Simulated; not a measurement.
Relaxed sheet of SiTe₂ (a trial structure of the 1T type), cell area A = 12.184 Å²:

```
CELL_PARAMETERS angstrom
3.75082 0.00000 0.00000
-1.87541 3.24831 0.00000
0.00000 0.00000 32.00000
ATOMIC_POSITIONS crystal
Si 0.00000 0.00000 0.50000
Te 0.33333 0.66667 0.55078
Te 0.66667 0.33333 0.44922
```

Computed with DFT PBE+D3(BJ), scalar-relativistic, plane waves, PAW. Cutoff 420 eV; k points 15×15×1 on the computed 3-atom cell (Γ-centred); Gaussian smearing, width 0.10 eV; no spin polarisation. The sheet is isolated along c (Coulomb cut-off).

Under biaxial strain, atoms relaxed, stress positive in compression; ΔE is the free energy at this smearing, of which the stress is the derivative:

| strain (%) | σxx (N/m) | σyy (N/m) | ΔE (meV/cell) | thickness (Å) |
| --- | --- | --- | --- | --- |
| -2 | 2.139 | 2.139 | 31.31 | 3.286 |
| +2 | -1.732 | -1.732 | 27.22 | 3.218 |

**Question.** Which in-plane elastic constants follow from the stresses?

**Answer.** With εxx = εyy = ε the tension along x is (C11 + C12)ε. The central difference gives C11 + C12 = (2.139 − (-1.732))/0.04 = 96.8 N/m and C22 + C12 = 96.8 N/m. The layer modulus for a change of area, (C11 + C22 + 2C12)/4, is 48.4 N/m.

**Question.** Do the energies agree?

**Answer.** The second difference [ΔE(−ε) + ΔE(+ε)]/(A·ε²) = (31.31 + 27.22) meV/(12.184 Å² × 0.0004) × 16.02 N/m per eV/Å² = 192.4 N/m should equal C11 + C22 + 2C12 = 193.5 N/m; they differ by 0.6 %, so the two routes agree. The stress in compression and in tension differ in size because of the third-order constants.

**Question.** The unstrained thickness between the outer atoms is 3.250 Å. How does it respond?

**Answer.** d ln t/dε = (3.218 − 3.286)/(3.250 × 0.04) = -0.52: the sheet thins as it is stretched, as its bonds turn towards the plane.

The sheet resists a uniform change of area, and its stiffness falls from compression to tension, as expected of an anharmonic bond potential in which short-range repulsion rises faster than the attraction. The thinning under tension shows that part of the strain is taken up by changes of bond angle. It is too small, however, to keep the Si-Te distances fixed: with the given geometry, the bonds must also lengthen as they tilt towards the plane. The modulus of 48.4 N/m therefore reflects both bond stretching and angle bending. Octahedral silicon has too few valence electrons for six ordinary two-centre bonds, so the bonding is delocalised over several centres; together with the diffuse Te 5p orbitals, this probably keeps the resistance to stretching modest. The equality of the two stresses follows from the trigonal symmetry and is no separate test of the elasticity. Equal biaxial strain fixes only the sum C11 + C12, leaving Young's modulus, the in-plane Poisson ratio and the resistance to shear undetermined.

Wall time of the runs with 3 atoms in the input, where recorded: PBE+D3(BJ) relaxation (5 runs), 45 to 60 s each on one thread (processor not recorded); PBE+D3(BJ) cell relaxation, 60 s on one thread of Arm Neoverse V2. Launch command of the longest: `dft run input.yaml --threads 1 --pin off --max-ram 2560MiB --backend cpu --events-out ev --progress --plain --runs-dir out`. Each time covers all that its run computed. Some hosts were shared with other jobs. The program was a development build.
